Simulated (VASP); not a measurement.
# BBrCl₂: how does this run end? (infrared and Raman spectrum of a molecule in a box)

BBrCl₂, molecule in box, 4 atoms in the cell. RPBE, infrared and Raman spectrum of a molecule; PAW potentials Cl, B, Br (PBE set).

INCAR.step1:
```
  PREC = Accurate
  ENCUT = 370
  EDIFF = 1E-7
  ISMEAR = 0
  SIGMA = 0.01
  LREAL = False
  LASPH = True
  ALGO = Normal
  NELM = 120
  LWAVE = False
  LCHARG = False
  GGA = RP
  LEPSILON = True
  IBRION = 6
  NFREE = 2
  POTIM = 0.01
  NSW = 1
```

INCAR.step2, as INCAR.step1 but for:
```
- IBRION = 6
- NFREE = 2
- POTIM = 0.01
- NSW = 1
```

KPOINTS:
```
k-points
0
Gamma
  1 1 1
```

POSCAR.step1:
```
BBrCl2
 1.0000000000000000
     5.5000000000000000    0.0000000000000000    0.0000000000000000
     0.0000000000000000    6.5000000000000000    0.0000000000000000
     0.0000000000000000    0.0000000000000000    6.5000000000000000
 Cl  B   Br
   2   1   1
Direct
  0.6460445579363167  0.6568315961116757  0.7096529328722345
  0.6207479165032667  0.2925403150637955  0.4181811275842974
  0.5463319588352135  0.5471922665088413  0.4786933655675585
  0.3539554420636834  0.7074596849362047  0.2903470671277655
```

POSCAR.step2:
```
BBrCl2
 1.0000000000000000
     5.5000000000000000    0.0000000000000000    0.0000000000000000
     0.0000000000000000    6.5000000000000000    0.0000000000000000
     0.0000000000000000    0.0000000000000000    6.5000000000000000
 Cl  B   Br
   2   1   1
Direct
  0.6461161899587268  0.6569235977608692  0.7098332378105229
  0.6206940424724720  0.2927471247869279  0.4182362138479081
  0.5462820230119954  0.5461695169141250  0.4779065737762616
  0.3539543430881654  0.7074654146011156  0.2903489935384876
```

POSCAR.step3:
```
BBrCl2
 1.0000000000000000
     5.5000000000000000    0.0000000000000000    0.0000000000000000
     0.0000000000000000    6.5000000000000000    0.0000000000000000
     0.0000000000000000    0.0000000000000000    6.5000000000000000
 Cl  B   Br
   2   1   1
Direct
  0.6459729259139065  0.6567395944624822  0.7094726279339462
  0.6208017905340614  0.2923335053406630  0.4181260413206866
  0.5463818946584316  0.5482150161035577  0.4794801573588555
  0.3539565410392014  0.7074539552712938  0.2903451407170435
```

POSCAR.step4:
```
BBrCl2
 1.0000000000000000
     5.5000000000000000    0.0000000000000000    0.0000000000000000
     0.0000000000000000    6.5000000000000000    0.0000000000000000
     0.0000000000000000    0.0000000000000000    6.5000000000000000
 Cl  B   Br
   2   1   1
Direct
  0.6459705852376489  0.6567835709174715  0.7094978583310304
  0.6206917311119249  0.2926980283008234  0.4181969101480382
  0.5471766440224159  0.5465010937154426  0.4795531167486723
  0.3538988872336110  0.7075045365899677  0.2902925668979740
```

POSCAR.step5:
```
BBrCl2
 1.0000000000000000
     5.5000000000000000    0.0000000000000000    0.0000000000000000
     0.0000000000000000    6.5000000000000000    0.0000000000000000
     0.0000000000000000    0.0000000000000000    6.5000000000000000
 Cl  B   Br
   2   1   1
Direct
  0.6461185306349843  0.6568796213058800  0.7098080074134386
  0.6208041018946086  0.2923826018267676  0.4181653450205565
  0.5454872736480110  0.5478834393022400  0.4778336143864448
  0.3540119968937558  0.7074148332824416  0.2904015673575571
```

POSCAR.step6:
```
BBrCl2
 1.0000000000000000
     5.5000000000000000    0.0000000000000000    0.0000000000000000
     0.0000000000000000    6.5000000000000000    0.0000000000000000
     0.0000000000000000    0.0000000000000000    6.5000000000000000
 Cl  B   Br
   2   1   1
Direct
  0.6459016869052400  0.6567844918254147  0.7097109492974827
  0.6206084506751840  0.2925025624891734  0.4182463686408847
  0.5476652702000988  0.5476114903148535  0.4780875614648959
  0.3539000063458265  0.7074405989613081  0.2903743688752189
```

POSCAR.step7:
```
BBrCl2
 1.0000000000000000
     5.5000000000000000    0.0000000000000000    0.0000000000000000
     0.0000000000000000    6.5000000000000000    0.0000000000000000
     0.0000000000000000    0.0000000000000000    6.5000000000000000
 Cl  B   Br
   2   1   1
Direct
  0.6461874289673933  0.6568787003979368  0.7095949164469862
  0.6208873823313494  0.2925780676384175  0.4181158865277100
  0.5449986474703281  0.5467730427028292  0.4792991696702211
  0.3540108777815403  0.7074787709111013  0.2903197653803122
```

POSCAR.step8:
```
BBrCl2
 1.0000000000000000
     5.5000000000000000    0.0000000000000000    0.0000000000000000
     0.0000000000000000    6.5000000000000000    0.0000000000000000
     0.0000000000000000    0.0000000000000000    6.5000000000000000
 Cl  B   Br
   2   1   1
Direct
  0.6458968947026945  0.6565803176974060  0.7092522534228520
  0.6206518974742119  0.2929927622524579  0.4183467677612474
  0.5461205129743351  0.5473490027175343  0.4785090481434287
  0.3540922288188031  0.7073492790384052  0.2904761748542337
```

POSCAR.step9:
```
BBrCl2
 1.0000000000000000
     5.5000000000000000    0.0000000000000000    0.0000000000000000
     0.0000000000000000    6.5000000000000000    0.0000000000000000
     0.0000000000000000    0.0000000000000000    6.5000000000000000
 Cl  B   Br
   2   1   1
Direct
  0.6461922211699387  0.6570828745259455  0.7100536123216170
  0.6208439355323215  0.2920878678751330  0.4180154874073474
  0.5465434046960919  0.5470355303001484  0.4788776829916884
  0.3538186553085637  0.7075700908340042  0.2902179594012974
```

POSCAR.step10:
```
BBrCl2
 1.0000000000000000
     5.5000000000000000    0.0000000000000000    0.0000000000000000
     0.0000000000000000    6.5000000000000000    0.0000000000000000
     0.0000000000000000    0.0000000000000000    6.5000000000000000
 Cl  B   Br
   2   1   1
Direct
  0.6458099562149570  0.6572254827022144  0.7096122137027482
  0.6204851194812495  0.2925021299415030  0.4177882867048828
  0.5464158676081944  0.5471054294777475  0.4787856899241381
  0.3541656612523473  0.7073132358989593  0.2905274759307597
```

POSCAR.step11:
```
BBrCl2
 1.0000000000000000
     5.5000000000000000    0.0000000000000000    0.0000000000000000
     0.0000000000000000    6.5000000000000000    0.0000000000000000
     0.0000000000000000    0.0000000000000000    6.5000000000000000
 Cl  B   Br
   2   1   1
Direct
  0.6462791596576763  0.6564377095211371  0.7096936520417209
  0.6210107135252839  0.2925785001860878  0.4185739684637119
  0.5462480500622325  0.5472791035399351  0.4786010412109791
  0.3537452228750195  0.7076061339734500  0.2901666583247714
```

POSCAR.step12:
```
BBrCl2
 1.0000000000000000
     5.5000000000000000    0.0000000000000000    0.0000000000000000
     0.0000000000000000    6.5000000000000000    0.0000000000000000
     0.0000000000000000    0.0000000000000000    6.5000000000000000
 Cl  B   Br
   2   1   1
Direct
  0.6457461853835318  0.6569223667829114  0.7092641430575600
  0.6210181239872204  0.2921583405880409  0.4183528691639588
  0.5463074819868493  0.5468850998131444  0.4784507356592445
  0.3539705043133706  0.7076301864840571  0.2904757752182383
```

POSCAR.step13:
```
BBrCl2
 1.0000000000000000
     5.5000000000000000    0.0000000000000000    0.0000000000000000
     0.0000000000000000    6.5000000000000000    0.0000000000000000
     0.0000000000000000    0.0000000000000000    6.5000000000000000
 Cl  B   Br
   2   1   1
Direct
  0.6463429304891015  0.6567408254404400  0.7100417226869090
  0.6204777090193130  0.2929222895395500  0.4180093860046360
  0.5463564356835776  0.5474994332045383  0.4789359954758727
  0.3539403798139962  0.7072891833883522  0.2902183590372928
```

Commands (each step's output is kept before the next begins):
```
cat potpaw_PBE.64/Cl/POTCAR potpaw_PBE.64/B/POTCAR potpaw_PBE.64/Br/POTCAR > POTCAR
cp INCAR.step1 INCAR
cp POSCAR.step1 POSCAR
mpirun -np 4 vasp_std > vasp.out
rm WAVECAR CHG
cp INCAR.step2 INCAR
cp POSCAR.step2 POSCAR
mpirun -np 4 vasp_std > vasp.out
rm WAVECAR CHG
cp POSCAR.step3 POSCAR
mpirun -np 4 vasp_std > vasp.out
rm WAVECAR CHG
cp POSCAR.step4 POSCAR
mpirun -np 4 vasp_std > vasp.out
rm WAVECAR CHG
cp POSCAR.step5 POSCAR
mpirun -np 4 vasp_std > vasp.out
rm WAVECAR CHG
cp POSCAR.step6 POSCAR
mpirun -np 4 vasp_std > vasp.out
rm WAVECAR CHG
cp POSCAR.step7 POSCAR
mpirun -np 4 vasp_std > vasp.out
rm WAVECAR CHG
cp POSCAR.step8 POSCAR
mpirun -np 4 vasp_std > vasp.out
rm WAVECAR CHG
cp POSCAR.step9 POSCAR
mpirun -np 4 vasp_std > vasp.out
rm WAVECAR CHG
cp POSCAR.step10 POSCAR
mpirun -np 4 vasp_std > vasp.out
rm WAVECAR CHG
cp POSCAR.step11 POSCAR
mpirun -np 4 vasp_std > vasp.out
rm WAVECAR CHG
cp POSCAR.step12 POSCAR
mpirun -np 4 vasp_std > vasp.out
rm WAVECAR CHG
cp POSCAR.step13 POSCAR
mpirun -np 4 vasp_std > vasp.out
```

## Answer

The run ends normally, but its results are wrong: Raman activities off by up to 249 % of the largest value; infrared intensities off by up to 37 % of the largest value; vibrations off by up to 11.7 cm⁻¹.

Cause: box so small that images touch. The molecule overlaps its periodic images.

Changes that mend it:
```
(POSCAR.step1)
-     5.5000000000000000    0.0000000000000000    0.0000000000000000
-     0.0000000000000000    6.5000000000000000    0.0000000000000000
-     0.0000000000000000    0.0000000000000000    6.5000000000000000
+     9.5000000000000000    0.0000000000000000    0.0000000000000000
+     0.0000000000000000   10.5000000000000000    0.0000000000000000
+     0.0000000000000000    0.0000000000000000   10.5000000000000000
-  0.6460445579363167  0.6568315961116757  0.7096529328722345
-  0.6207479165032667  0.2925403150637955  0.4181811275842974
-  0.5463319588352135  0.5471922665088413  0.4786933655675585
-  0.3539554420636834  0.7074596849362047  0.2903470671277655
+  0.5845521124894464  0.5970862261643706  0.6297851489209070
+  0.5699066885018912  0.3715725759918733  0.4493502218378984
+  0.5268237656414393  0.5292142602197588  0.4868101786846791
+  0.4154478875105535  0.6284274240081267  0.3702148510790929
(POSCAR.step10)
-     5.5000000000000000    0.0000000000000000    0.0000000000000000
-     0.0000000000000000    6.5000000000000000    0.0000000000000000
-     0.0000000000000000    0.0000000000000000    6.5000000000000000
+     9.5000000000000000    0.0000000000000000    0.0000000000000000
+     0.0000000000000000   10.5000000000000000    0.0000000000000000
+     0.0000000000000000    0.0000000000000000   10.5000000000000000
-  0.6458099562149570  0.6572254827022144  0.7096122137027482
-  0.6204851194812495  0.2925021299415030  0.4177882867048828
-  0.5464158676081944  0.5471054294777475  0.4787856899241381
-  0.3541656612523473  0.7073132358989593  0.2905274759307597
+  0.5844288180847999  0.5973385131551888  0.6297566604631448
+  0.5697661343762740  0.3715552521955947  0.4491029859614433
+  0.5268777970054653  0.5291666373549843  0.4868669390704036
+  0.4155576830299978  0.6283295062803251  0.3703292872913998
(POSCAR.step11)
-     5.5000000000000000    0.0000000000000000    0.0000000000000000
-     0.0000000000000000    6.5000000000000000    0.0000000000000000
-     0.0000000000000000    0.0000000000000000    6.5000000000000000
+     9.5000000000000000    0.0000000000000000    0.0000000000000000
+     0.0000000000000000   10.5000000000000000    0.0000000000000000
+     0.0000000000000000    0.0000000000000000   10.5000000000000000
-  0.6462791596576763  0.6564377095211371  0.7096936520417209
-  0.6210107135252839  0.2925785001860878  0.4185739684637119
-  0.5462480500622325  0.5472791035399351  0.4786010412109791
-  0.3537452228750195  0.7076061339734500  0.2901666583247714
+  0.5846754068940930  0.5968339391735523  0.6298136373786692
+  0.5700472426275084  0.3715898997881519  0.4495974577143533
+  0.5267697342774134  0.5292618830845334  0.4867534182989545
+  0.4153380919911092  0.6285253417359281  0.3701004148667860
(POSCAR.step12)
-     5.5000000000000000    0.0000000000000000    0.0000000000000000
-     0.0000000000000000    6.5000000000000000    0.0000000000000000
-     0.0000000000000000    0.0000000000000000    6.5000000000000000
+     9.5000000000000000    0.0000000000000000    0.0000000000000000
+     0.0000000000000000   10.5000000000000000    0.0000000000000000
+     0.0000000000000000    0.0000000000000000   10.5000000000000000
-  0.6457461853835318  0.6569223667829114  0.7092641430575600
[... 104 lines left out ...]
-  0.6461874289673933  0.6568787003979368  0.7095949164469862
-  0.6208873823313494  0.2925780676384175  0.4181158865277100
-  0.5449986474703281  0.5467730427028292  0.4792991696702211
-  0.3540108777815403  0.7074787709111013  0.2903197653803122
+  0.5844712922097699  0.5970587699075389  0.6298246691160906
+  0.5698259721772669  0.3715451480473870  0.4493901422448793
+  0.5275928829709411  0.5294758705295038  0.4864320295711254
+  0.4154153882939824  0.6284163763127233  0.3702308233157264
(POSCAR.step8)
-     5.5000000000000000    0.0000000000000000    0.0000000000000000
-     0.0000000000000000    6.5000000000000000    0.0000000000000000
-     0.0000000000000000    0.0000000000000000    6.5000000000000000
+     9.5000000000000000    0.0000000000000000    0.0000000000000000
+     0.0000000000000000   10.5000000000000000    0.0000000000000000
+     0.0000000000000000    0.0000000000000000   10.5000000000000000
-  0.6458968947026945  0.6565803176974060  0.7092522534228520
-  0.6206518974742119  0.2929927622524579  0.4183467677612474
-  0.5461205129743351  0.5473490027175343  0.4785090481434287
-  0.3540922288188031  0.7073492790384052  0.2904761748542337
+  0.5844675381594647  0.5969308475330737  0.6295369302701582
+  0.5698504132829695  0.3718536398424804  0.4494511481511119
+  0.5267124690034650  0.5293133799453512  0.4866941395551022
+  0.4155254597215093  0.6283583186980646  0.3702959623356525
(POSCAR.step9)
-     5.5000000000000000    0.0000000000000000    0.0000000000000000
-     0.0000000000000000    6.5000000000000000    0.0000000000000000
-     0.0000000000000000    0.0000000000000000    6.5000000000000000
+     9.5000000000000000    0.0000000000000000    0.0000000000000000
+     0.0000000000000000   10.5000000000000000    0.0000000000000000
+     0.0000000000000000    0.0000000000000000   10.5000000000000000
-  0.6461922211699387  0.6570828745259455  0.7100536123216170
-  0.6208439355323215  0.2920878678751330  0.4180154874073474
-  0.5465434046960919  0.5470355303001484  0.4788776829916884
-  0.3538186553085637  0.7075700908340042  0.2902179594012974
+  0.5846366868194282  0.5972416047956675  0.6300333675716558
+  0.5699629637208130  0.3712915121412662  0.4492492955246847
+  0.5269350622794137  0.5291151404941664  0.4869262178142560
+  0.4153703152995977  0.6284965293181888  0.3701337398225333
```

The working inputs serve as the yardstick here. Their own meshes and cutoffs needn't be converged.

Run times: 3 timed runs behind this (inputs of 4 atoms) took 8.5 min to 4 h of wall time each, on 4 MPI ranks of Intel Xeon 6975P-C (Granite Rapids). For example: RPBE relaxation, 4 h. The hosts were shared, so the times are rough.
